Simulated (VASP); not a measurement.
# GaP: GW0, energies updated in G, by functional

GaP, F-43m (no. 216), 2 atoms in the cell.

| Functional | Quasiparticle gap on the mesh (eV) | Gap of the starting point on the mesh (eV) | Quasiparticle gap at the zone centre (eV) | Starting gap at the zone centre (eV) | Correction of the gap between the band edges on the mesh (eV) |
|---|---|---|---|---|---|
| LDA | 2.20 | 1.46 | 2.75 | 1.62 | 0.74 |
| PBE | 2.23 | 1.63 | 2.85 | 1.82 | 0.60 |
| PBEsol | 2.23 | 1.48 | 2.82 | 1.74 | 0.74 |
| r2SCAN | 2.36 | 1.88 | 3.04 | 2.34 | 0.48 |
| HSE06 | 2.46 | 2.33 | 3.17 | 2.85 | 0.13 |
| PBE0 | 2.61 | 3.04 | 3.33 | 3.57 | -0.43 |
| B3LYP | 2.50 | 2.93 | 3.22 | 3.12 | -0.43 |
| SCAN | 2.35 | 1.86 | 3.01 | 2.23 | 0.48 |

Limits: the gaps are those between levels on the mesh, so a band edge that lies off it isn't seen.

## Input of the first row

INCAR.step1:
```
SYSTEM = GaP
PREC = Accurate ; ENCUT = 500
ISMEAR = 0 ; SIGMA = 0.05
LASPH = .TRUE. ; LREAL = .FALSE.
GGA = CA ; ALGO = Normal
EDIFF = 1E-8 ; NELM = 150
LWAVE = .TRUE. ; LCHARG = .FALSE.
KPAR = 4
```

INCAR.step2, as INCAR.step1 but for:
```
- ALGO = Normal
- NELM = 150
+ ALGO = Exact
+ NELM = 1
+ ISTART = 1
+ NBANDS = 192
+ LOPTICS = .TRUE.
```

INCAR.step3:
```
SYSTEM = GaP
PREC = Accurate ; ENCUT = 500
ISMEAR = 0 ; SIGMA = 0.05
LASPH = .TRUE. ; LREAL = .FALSE.
GGA = CA ; ALGO = EVGW0
NBANDS = 192 ; NBANDSGW = 17
ENCUTGW = 160 ; NOMEGA = 96
PRECFOCK = Fast ; ISTART = 1
LWAVE = .FALSE. ; LCHARG = .FALSE.
NELMGW = 4 ; OMEGAMAX = 20
KPAR = 4
```

KPOINTS:
```
k-points
0
Gamma
  4 4 4
```

POSCAR:
```
GaP
1.0
    0.0000000000      2.7252500000      2.7252500000
    2.7252500000      0.0000000000      2.7252500000
    2.7252500000      2.7252500000      0.0000000000
Ga P
1 1
Direct
    0.0000000000      0.0000000000      0.0000000000
    0.7500000000      0.7500000000      0.7500000000
```

Commands (each step's output is kept before the next begins):
```
cat potpaw_LDA.64/Ga_d_GW/POTCAR potpaw_LDA.64/P_GW/POTCAR > POTCAR
cp INCAR.step1 INCAR
mpirun -np 4 vasp_std > vasp.out
cp INCAR.step2 INCAR
mpirun -np 4 vasp_std > vasp.out
cp INCAR.step3 INCAR
mpirun -np 4 vasp_std > vasp.out
```

Changes of the last row against the first:
```
(all steps)
- GGA = CA
+ METAGGA = SCAN
+ LMIXTAU = True
- cat potpaw_LDA.64/Ga_d_GW/POTCAR potpaw_LDA.64/P_GW/POTCAR > POTCAR
+ cat potpaw_PBE.64/Ga_d_GW/POTCAR potpaw_PBE.64/P_GW/POTCAR > POTCAR
```

VASP 6.6.1 took 300 s on 4 cores (Intel Xeon Platinum 8375C @ 2.90GHz (Ice Lake)), a shared host.
